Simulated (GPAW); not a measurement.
# ZrAs (P6/mmm) in GPAW: convergence with smearing function

Aim: find how far smearing function must go before the results for ZrAs settle, at LDA. This setting moves, with any that are tied to it; all else stays.

All numbers are computed with GPAW 26.7.0; they aren't measurements. Logs are shortened: lines on timing, memory, paths and dates and some standing lists are left out, and cuts for length are marked. The log counts tension as positive stress, the text compression.

### 1 Starting point

The structure is hexagonal, space group P6/mmm (No. 191). The conventional cell has a = 3.104 Å, b = 3.104 Å, c = 5.401 Å, α = 90.00°, β = 90.00°, γ = 120.00°. Zr (site symmetry 6/mmm) has 2 As at 2.70 Å and 6 Zr at 3.10 Å as nearest neighbours. As (site symmetry 6/mmm) has 2 Zr at 2.70 Å and 6 As at 3.10 Å as nearest neighbours.

The cell was built by a generator and needn't be a form met in nature.

### 2 With smearing function fermi-dirac

Input file run.py:

```python
from ase.dft.bandgap import bandgap
from ase.io import read, write
from ase.units import GPa
from gpaw import GPAW, PW

atoms = read('POSCAR')

calc = GPAW(mode=PW(600),
            xc='LDA',
            kpts={'size': (8, 8, 4), 'gamma': True},
            occupations={'name': 'fermi-dirac', 'width': 0.1},
            nbands=19,
            convergence={'density': 1e-05, 'energy': 1e-05},
            maxiter=100,
            txt='gpaw.txt')
atoms.calc = calc
energy = atoms.get_potential_energy()
forces = atoms.get_forces()
stress = atoms.get_stress()
calc.write('gs.gpw')
write('result.traj', atoms)
print(f'Energy: {energy:.6f} eV')
print('Forces (eV/A):')
print(forces.round(4))
print('Stress (GPa):', (stress / GPa).round(3))
print('Fermi level:', round(calc.get_fermi_level(), 4), 'eV')
print(f'Gap: {bandgap(calc)[0]:.4f} eV, direct: {bandgap(calc, direct=True)[0]:.4f} eV')
```

Input file POSCAR:

```
ZrAs
1.0
    3.1038001523      0.0000000000      0.0000000000
   -1.5519000762      2.6879697802      0.0000000000
    0.0000000000      0.0000000000      5.4010800000
Zr As
1 1
Direct
    0.0000000000      0.0000000000      0.0000000000
    0.0000000000      0.0000000000      0.5000000000
```

Potentials or basis: the program's PAW data sets (release 1.2.1) made for this functional, pw.

The run is started by

```bash
OMP_NUM_THREADS=1 python run.py
```

It took 15 s on 1 thread of Arm Neoverse V1, shared host; peak memory 0.16 GiB.

Results (log left out):

```yaml
Free_energy: -13.2063 eV
Pressure: -5.9 GPa
Band_gap_on_the_k_mesh: none (metal or under the smearing width)
```

### 3 With smearing function gaussian

Changes to run.py since step 2:

```diff
@@ -10,3 +10,3 @@
             kpts={'size': (8, 8, 4), 'gamma': True},
-            occupations={'name': 'fermi-dirac', 'width': 0.1},
+            occupations={'name': 'methfessel-paxton', 'order': 0, 'width': 0.1},
             nbands=19,
```

POSCAR is that of step 2.

Potentials or basis: the program's PAW data sets (release 1.2.1) made for this functional, pw.

The run is started by

```bash
OMP_NUM_THREADS=1 python run.py
```

Run time: 15 s. Hardware: 1 thread of Arm Neoverse V1, shared host; peak memory 0.16 GiB.

It converged, with:

```yaml
Free_energy: -13.1620 eV
Pressure: -6.1 GPa
Band_gap_on_the_k_mesh: none (metal or under the smearing width)
```

### 4 With smearing function marzari-vanderbilt

Changes to run.py since step 3:

```diff
@@ -10,3 +10,3 @@
             kpts={'size': (8, 8, 4), 'gamma': True},
-            occupations={'name': 'methfessel-paxton', 'order': 0, 'width': 0.1},
+            occupations={'name': 'marzari-vanderbilt', 'width': 0.1},
             nbands=19,
```

POSCAR is that of step 3.

The run is started by

```bash
OMP_NUM_THREADS=1 python run.py
```

Run time: 16 s. Hardware: 1 thread of Arm Neoverse V1, shared host; peak memory 0.16 GiB.

It converged, with:

| Property | Result |
| --- | --- |
| Free energy | -13.1520 eV |
| Pressure | -6.2 GPa |
| Band gap on the k mesh | none (metal or under the smearing width) |

### 5 With smearing function methfessel-paxton

Changes to run.py since step 4:

```diff
@@ -10,3 +10,3 @@
             kpts={'size': (8, 8, 4), 'gamma': True},
-            occupations={'name': 'marzari-vanderbilt', 'width': 0.1},
+            occupations={'name': 'methfessel-paxton', 'width': 0.1, 'order': 1},
             nbands=19,
```

POSCAR is that of step 4.

Potentials or basis: the program's PAW data sets (release 1.2.1) made for this functional, pw.

The run is started by

```bash
OMP_NUM_THREADS=1 python run.py
```

gpaw.txt:

```text
__  _  _
 | _ |_)|_||  |
 |__||  | ||/\| - 26.7.0

Input parameters:
  mode=PW(ecut=600.0),
  convergence={'density': 1e-05, 'energy': 1e-05},
  kpts=MonkhorstPack(size=(8, 8, 4), gamma=True),
  maxiter=100,
  nbands=19,
  occupations=Occupations(name='methfessel-paxton', width=0.1, order=1),
  xc=XC(name='LDA')

Diagonalizing LCAO Hamiltonian
Converting LCAO to pw mode

       As

       Zr

Atoms  # Å, Bohr magnetons
|   | symbol |        x |        y |        z |    initial magnetic moments |
|---|--------|----------|----------|----------|-----------------------------|
| 0 |     Zr | 0.000000 | 0.000000 | 0.000000 | ( 0.0000,  0.0000,  0.0000) |
| 1 |     As | 0.000000 | 0.000000 | 2.700540 | ( 0.0000,  0.0000,  0.0000) |

Unit cell  # Å
| periodic |         x |        y |        z |  lengths |     angles |
|----------|-----------|----------|----------|----------|------------|
|      yes |  3.103800 | 0.000000 | 0.000000 | 3.103800 |  90.000000 |
|      yes | -1.551900 | 2.687970 | 0.000000 | 3.103800 |  90.000000 |
|      yes |  0.000000 | 0.000000 | 5.401080 | 5.401080 | 120.000000 |

Number of symmetries: 24
Symmetry operations  # r_c * U_cc + t_c -> r_c
|    | kind |            matrix            |
|----|------|------------------------------|
|  0 |  σ   |  1, 1, 0,  0,-1, 0,  0, 0, 1 |
|  1 |  C2  |  1, 1, 0,  0,-1, 0,  0, 0,-1 |
|  2 |  C6  |  1, 1, 0, -1, 0, 0,  0, 0, 1 |
|  3 |  S6  |  1, 1, 0, -1, 0, 0,  0, 0,-1 |
|  4 |  E   |  1, 0, 0,  0, 1, 0,  0, 0, 1 |
|  5 |  σ   |  1, 0, 0,  0, 1, 0,  0, 0,-1 |
|  6 |  σ   |  1, 0, 0, -1,-1, 0,  0, 0, 1 |
|  7 |  C2  |  1, 0, 0, -1,-1, 0,  0, 0,-1 |
|  8 |  σ   |  0, 1, 0,  1, 0, 0,  0, 0, 1 |
|  9 |  C2  |  0, 1, 0,  1, 0, 0,  0, 0,-1 |
| 10 |  C3  |  0, 1, 0, -1,-1, 0,  0, 0, 1 |
| 11 |  S3  |  0, 1, 0, -1,-1, 0,  0, 0,-1 |
| 12 |  C6  |  0,-1, 0,  1, 1, 0,  0, 0, 1 |
| 13 |  S6  |  0,-1, 0,  1, 1, 0,  0, 0,-1 |
| 14 |  σ   |  0,-1, 0, -1, 0, 0,  0, 0, 1 |
| 15 |  C2  |  0,-1, 0, -1, 0, 0,  0, 0,-1 |
| 16 |  σ   | -1, 0, 0,  1, 1, 0,  0, 0, 1 |
| 17 |  C2  | -1, 0, 0,  1, 1, 0,  0, 0,-1 |
| 18 |  C2  | -1, 0, 0,  0,-1, 0,  0, 0, 1 |
[... 124 lines left out ...]
    order: 1

poisson solver:
  ecut: 4800.0  # eV

xc functional:
  name: None

convergence criteria:
- Maximum integral of absolute [dens]ity change: 1e-05 electrons / valence electron
- Maximum [total energy] change in last 3 cyles: 1e-05 eV / valence electron
- Maximum integral of absolute [eigenst]ate change: 4e-08 eV^2 / valence electron
maximum number of iterations: 100

SCF iterations
|iter     | |      energy | eigst |  dens |
|---------|-|-------------|-------|-------|
|iter:   1| |  -13.570826 | +0.02 |       |
|iter:   2| |  -13.405521 | -2.19 | -1.11 |
|iter:   3| |  -13.188326 | -2.54 | -1.20 |
|iter:   4| |  -13.158281 | -2.46 | -1.51 |
|iter:   5| |  -13.153404 | -3.43 | -1.78 |
|iter:   6| |  -13.153180 | -3.58 | -2.06 |
|iter:   7| |  -13.149717 | -4.11 | -2.04 |
|iter:   8| |  -13.149626 | -6.36 | -3.13 |
|iter:   9| |  -13.149622c| -7.92c| -4.17 |
|iter:  10| |  -13.149623c| -7.75c| -4.83 |
|iter:  11| |  -13.149622c| -9.10c| -5.45c|

Converged in 11 steps
Energy contributions relative to reference atoms: (reference = -159206.470519)

Energy contributions:
  Kinetic:           6.038535
  Coulomb:          -6.470920
  Zero:              0.369033
  External:          0.000000
  Xc:              -13.083302
  Entropy:          -0.004452
  Spinorbit:         0.000000
  ----------------------------
  Free energy:     -13.151106
  Extrapolated:    -13.149622

dipole moment: (-10.855821, -18.802833, -19.738731)  # |e|*Ang

Fermi level: 7.744
Eigenvalues  # (at kpt = [0.000, 0.000, 0.000])
| band index |      eig [eV] | occ [0-2] |
|------------|---------------|-----------|
|          0 |       -40.988 |     2.000 |
|          1 |       -19.162 |     2.000 |
|          2 |       -18.565 |     2.000 |
|          3 |       -18.565 |     2.000 |
|          4 |        -5.090 |     2.000 |
|          5 |         4.239 |     2.000 |
|          6 |         4.246 |     2.000 |
|          7 |         8.884 |    -0.000 |
|          8 |         8.884 |    -0.000 |
|          9 |         9.740 |    -0.000 |
|         10 |        11.302 |     0.000 |
|         11 |        11.302 |     0.000 |
|         12 |        11.942 |     0.000 |
|         13 |        11.942 |     0.000 |
|         14 |        16.124 |     0.000 |
|        ... |               |           |
|         18 |        20.313 |     0.000 |

No gap
No difference between direct/indirect transitions

Forces  # eV/Ang
|        x |       y |       z |
|----------|---------|---------|
|  0.00000 | 0.00000 | 0.00000 |  # Zr   0
| -0.00000 | 0.00000 | 0.00000 |  # As   1

Stress tensor  # eV/Ang^3
|        x |        y |        z |
|----------|----------|----------|
| 0.036930 | 0.000000 | 0.000000 |
| 0.000000 | 0.036930 | 0.000000 |
| 0.000000 | 0.000000 | 0.043119 |

# Writing to gs.gpw (mode='')
```

stdout:

```text
Energy: -13.149622 eV
Forces (eV/A):
[[ 0.  0.  0.]
 [-0.  0.  0.]]
Stress (GPa): [5.917 5.917 6.908 0.    0.    0.   ]
Fermi level: 7.7444 eV
Gap: 0.0000 eV, direct: 0.0000 eV
```

Run time: 17 s. Hardware: 1 thread of Arm Neoverse V1, shared host; peak memory 0.16 GiB.

Results:

- Free energy: -13.1511 eV
- Pressure: -6.2 GPa
- Band gap on the k mesh: none (metal or under the smearing width)

### 6 With smearing function tetrahedron-method

Changes to run.py since step 5:

```diff
@@ -10,3 +10,3 @@
             kpts={'size': (8, 8, 4), 'gamma': True},
-            occupations={'name': 'methfessel-paxton', 'width': 0.1, 'order': 1},
+            occupations={'name': 'tetrahedron-method'},
             nbands=19,
```

POSCAR is that of step 5.

Potentials or basis: the program's PAW data sets (release 1.2.1) made for this functional, pw.

The run is started by

```bash
OMP_NUM_THREADS=1 python run.py
```

Wall time 2.4 min (1 thread of Arm Neoverse V1, shared host); peak memory 0.15 GiB.

The run did not converge.

### 7 With smearing function improved-tetrahedron-method

Changes to run.py since step 6:

```diff
@@ -10,3 +10,3 @@
             kpts={'size': (8, 8, 4), 'gamma': True},
-            occupations={'name': 'tetrahedron-method'},
+            occupations={'name': 'improved-tetrahedron-method'},
             nbands=19,
```

POSCAR is that of step 6.

The run is started by

```bash
OMP_NUM_THREADS=1 python run.py
```

Wall time 97 s (1 thread of Arm Neoverse V1, shared host); peak memory 0.15 GiB.

The run did not converge.

### 8 With smearing function fixed

Changes to run.py since step 7:

```diff
@@ -10,3 +10,3 @@
             kpts={'size': (8, 8, 4), 'gamma': True},
-            occupations={'name': 'improved-tetrahedron-method'},
+            occupations={'width': 0.0},
             nbands=19,
```

POSCAR is that of step 7.

The run is started by

```bash
OMP_NUM_THREADS=1 python run.py
```

Run time: 2.4 min. Hardware: 1 thread of Arm Neoverse V1, shared host; peak memory 0.15 GiB.

No converged result was reached.

### 9 Result

| smearing function | energy less the tightest run, at zero smearing (meV/atom) | pressure (GPa) | SCF cycles | CPU time (s) | peak memory (GiB) |
| --- | --- | --- | --- | --- | --- |
| fermi-dirac | -5.57 | -5.90 | 10 | 15 | 0.16 |
| gaussian | -0.79 | -6.14 | 10 | 15 | 0.16 |
| marzari-vanderbilt | -1.20 | -6.20 | 11 | 16 | 0.16 |
| methfessel-paxton | 0.00 | -6.25 | 11 | 17 | 0.16 |
| tetrahedron-method | not converged | - | - | - | - |
| improved-tetrahedron-method | not converged | - | - | - | - |
| fixed | not converged | - | - | - | - |

Against the tightest run, the pressure stays within 0.1 GPa from marzari-vanderbilt on. Not settled before the last step: the energy (to 1 meV/atom). Narrower smearing needs a denser k mesh, so at a fixed mesh the narrowest width isn't the most accurate. The tightest run that finished is the yardstick and may itself not be fully converged.

Caveats: this smearing can pin the Fermi level at a band edge.
